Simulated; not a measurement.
## Zr$_{2}$Au, relaxation

input.yaml:

```yaml
crystal:
  lattice:
    - [0.0, 3.129902, 0.0]
    - [3.129902, 0.0, 0.0]
    - [1.564951, 1.564951, -5.621452]
  atoms:
    - { symbol: Zr, position: [0.34, 0.34, 0.32] }
    - { symbol: Zr, position: [0.66, 0.66, 0.68] }
    - { symbol: Au, position: [0.0, 0.0, 0.0] }
  symmetry: { tolerance: 0.0003 }
kpoints:
  mp_grid: { grid: [6, 6, 6], shift: [0, 0, 0] }
magnetization:
  spin_polarized: false
scf:
  occupations: { method: fermi_dirac }
hamiltonian:
  pseudopotentials: { kind: paw }
  xc: pbe
  hubbard: { sites: [{ species: Zr, l: d, u_eff: 5.0 }], double_counting: amf }
basis:
  ecutwfc: 420
output:
  forces: true
  stress: true
  eigenvalues: true
relax:
  max_steps: 40
  cell: {}
```

The command:

```bash
dft run input.yaml --threads 1 --pin off --max-ram 2560MiB --backend cpu --events-out ev --progress --plain --runs-dir out
```

Origin of the cell: a known structure type with other elements, at an estimated volume, so it need not be a known compound.

The smearing width isn't typed, so it takes its default of 0.1 eV.

Output (shortened):

```
Zr: projections on atomic orbitals take those of the free atom [Ar 3d10] 4s2 4p6 4d2 5s2, of charge +0.00 (hamiltonian.pseudopotentials.projection_atoms); the dataset's partial waves leave at […]
Au: projections on atomic orbitals take those of the free atom [Kr 4d10 4f14] 5s2 5p6 5d10 6s1, of charge +0.00 (hamiltonian.pseudopotentials.projection_atoms); the dataset's partial waves le […]
Pseudopotentials: kind: paw
Pseudopotential: Zr, paw, valence charge 12, recommended cutoff 420 eV (normal), Zr.paw
Pseudopotential: Au, paw, valence charge 19, recommended cutoff 420 eV (normal), Au.paw
Functional definition: PBE
  exchange = pbe_x(kappa = kappa, mu = beta*pi^2/3)
  correlation = pbe_c(beta = beta)
Crystal: 3 atoms, lattice volume = 55.069 Å³
Basis set: ecut = 420 eV, 1095 PW (Γ), exchange–correlation on 48×48×90 points (8 copies of the dense FFT grid, shifted against one another)
Bands: 26, of which v1, the nominal top of the filled ones, is band 22 counted from 1 (21 counted from 0)
Symmetry: 16 space group operations
[… 6 lines left out …]
Initial density: superposition of atomic densities (chi_scale 0.1, normalization cell, long waves of neutral atoms under a Hubbard term (reshape's long-wave potential 0.04 eV rms, cloud 3.11 Å wide))
Functional: x = pbe(κ = 0.804, μ = 0.219515), c = pbe(β = 0.066725)
SCF iter   1: F=—  HF=-21555.407017 eV  Δρ=5.32e-1  dr2=4.87e2
SCF iter   2: F=—  HF=-21521.817979 eV  Δρ=1.68e-1  dr2=1.80e1
SCF iter   3: F=—  HF=-21518.933001 eV  Δρ=8.09e-2  dr2=5.06e0
SCF iter   4: F=—  HF=-21517.923090 eV  Δρ=2.31e-2  dr2=9.86e-1
SCF iter   5: F=—  HF=-21517.791384 eV  Δρ=1.02e-2  dr2=1.99e-1
SCF iter   6: F=—  HF=-21517.767035 eV  Δρ=5.73e-3  dr2=5.34e-2
SCF iter   7: F=—  HF=-21517.759122 eV  Δρ=2.41e-3  dr2=9.52e-3
SCF iter   8: F=—  HF=-21517.757530 eV  Δρ=6.10e-4  dr2=5.72e-4
SCF iter   9: F=—  HF=-21517.757447 eV  Δρ=6.74e-5  dr2=6.67e-6
SCF iter  10: F=—  HF=-21517.757451 eV  Δρ=1.42e-5  dr2=1.48e-7
SCF iter  11: F=-21517.757451 eV  HF=-21517.757451 eV  Δρ=4.17e-6  dr2=1.38e-8
relax step   1: F+E_penalty+E_count = -21517.757451 eV  Δ(F+E_penalty+E_count) = +0.000e0 eV  max|allowed force component| = 9.958e-2 eV/Å  Δτ_max = 0.0000 Å  P = +24.858 GPa  Ω = 55.069 Å³ […]
relax step   2: F+E_penalty+E_count = -21518.365352 eV  Δ(F+E_penalty+E_count) = -6.079e-1 eV  max|allowed force component| = 2.419e-2 eV/Å  Δτ_max = 0.0058 Å  P = +1.741 GPa  Ω = 63.198 Å³ […]
relax step   3: F+E_penalty+E_count = -21518.370066 eV  Δ(F+E_penalty+E_count) = -4.713e-3 eV  max|allowed force component| = 6.881e-3 eV/Å  Δτ_max = 0.0005 Å  P = +0.367 GPa  Ω = 63.899 Å³ […]
relax step   4: F+E_penalty+E_count = -21518.370530 eV  Δ(F+E_penalty+E_count) = -4.647e-4 eV  max|allowed force component| = 7.974e-4 eV/Å  Δτ_max = 0.0003 Å  P = -0.042 GPa  Ω = 64.112 Å³ […]
relax step   5: F+E_penalty+E_count = -21518.370691 eV  Δ(F+E_penalty+E_count) = -1.612e-4 eV  max|allowed force component| = 3.293e-3 eV/Å  Δτ_max = 0.0001 Å  P = -0.110 GPa  Ω = 64.142 Å³ […]
relax step   6: F+E_penalty+E_count = -21518.370850 eV  Δ(F+E_penalty+E_count) = -1.588e-4 eV  max|allowed force component| = 1.795e-3 eV/Å  Δτ_max = 0.0003 Å  P = -0.005 GPa  Ω = 64.075 Å³ […]
relax step   7: F+E_penalty+E_count = -21518.373328 eV  Δ(F+E_penalty+E_count) = -2.478e-3 eV  max|allowed force component| = 1.127e-3 eV/Å  Δτ_max = 0.0000 Å  P = +0.013 GPa  Ω = 64.075 Å³  stress off target by 5.32e-2 GPa […]
relax step   8: F+E_penalty+E_count = -21518.373352 eV  Δ(F+E_penalty+E_count) = -2.382e-5 eV  max|allowed force component| = 1.262e-4 eV/Å  Δτ_max = 0.0001 Å  P = -0.000 GPa  Ω = 64.077 Å³ […]
relax step   9: F+E_penalty+E_count = -21518.373353 eV  Δ(F+E_penalty+E_count) = -1.671e-6 eV  max|allowed force component| = 8.846e-5 eV/Å  Δτ_max = 0.0000 Å  P = -0.000 GPa  Ω = 64.077 Å³  stress off target by 8.96e-3 GPa […]
SCF 9 converged in 5 iterations: F = -21518.373353 eV  dr2 = 2.67e-11
basis re-selected at this cell: Δ(F+E_penalty+E_count) = -1.671e-6 eV, ΔP = +0.000 GPa vs the last step (what re-selecting the basis moved, of the pressure what is left beyond the Pulay corre […]
SCF converged after 5 iterations
Free energy (F): -21518.373353 eV
Harris-Foulkes:  -21518.373353 eV  (|F-HF|=0.00e0)
Internal energy: -21518.306232 eV  (E = F + TS)
E sigma→0 (E₀):  -21518.339793 eV
Entropy (-TS):   -0.067121 eV (-22.374 meV/atom)
Fermi energy:    15.814100 eV
--- Per-component energies (eV) ---
  E_band       = -467.170252
  E_kinetic    = 1268.347511
  E_local      = -3574.814064  (includes V_loc(G=0)·N_el)
  E_nonlocal   = 230.526052
  E_hartree    = 1393.593016
  E_xc         = -552.028139
  E_vxc        = -657.975056  (∫ρ·V_xc dr)
  E_hubbard    = -0.138772  (on-site DFT+U / exact-exchange correction)
  E_vhub       = -0.277541  (the Hubbard potential's part of the band-sum identity)
  E_paw        = -15612.892394  (= ΣΔE_a)
  E_vpaw       = -520.164800  (= ΣTr[D̂ρ^β])
  E_aug_tail   = 0.001472  (compensation charges beyond the density's cutoff)
  E_ewald      = -4670.900915
  E_smearing   = -0.067121  (= −TS)
  Σ components = -21518.373353   (vs F -21518.373353, Δ=0.00e0)
DFT+U double counting: amf (around mean field; hamiltonian.hubbard.double_counting)
--- Forces (eV/Å), atoms counted from 1 ---
  atom   1  Zr    -0.000000    -0.000000    -0.000088
  atom   2  Zr     0.000000     0.000000     0.000088
  atom   3  Au     0.000000     0.000000     0.000000
  max |Σ_I F_I| component: 0.0 eV/Å
--- Stress (GPa, compression-positive) ---
       -0.005045       0.000000       0.000000
        0.000000      -0.005045       0.000000
        0.000000       0.000000       0.008960
  P = ⅓ Tr σ = -0.0004 GPa (-0.004 kbar)
Occupation matrices written to <dir>
--- Relaxed structure (7 steps of the walk, 7 accepted, 2 SCFs on fresh bases) ---
  F+E_penalty+E_count = -21518.373353 eV   max|allowed force component| = 8.846e-5 eV/Å   (the final SCF, on the basis selected at the relaxed cell)
  cell:  # Å, volume = 64.0773 Å³
    - [0.0, 3.268680, 0.0]
    - [3.268680, 0.0, 0.0]
    - [1.634340, 1.634340, -5.997354]
  atoms:
    - { symbol: Zr, position: [0.340458, 0.340458, 0.319083] }
    - { symbol: Zr, position: [0.659542, 0.659542, 0.680917] }
    - { symbol: Au, position: [0.0, 0.0, 0.0] }
```

Caveats: no moments, though an odd count or open d shells may carry them; no spin-orbit coupling, though heavy elements are present; the k mesh is coarse if the cell is a metal; the relaxation held the start's symmetry, so the end may be a saddle point.

The run took 28 s on 1 thread of Arm Neoverse V2, on a shared host, peak memory 0.4 GiB, from the program's own first density.
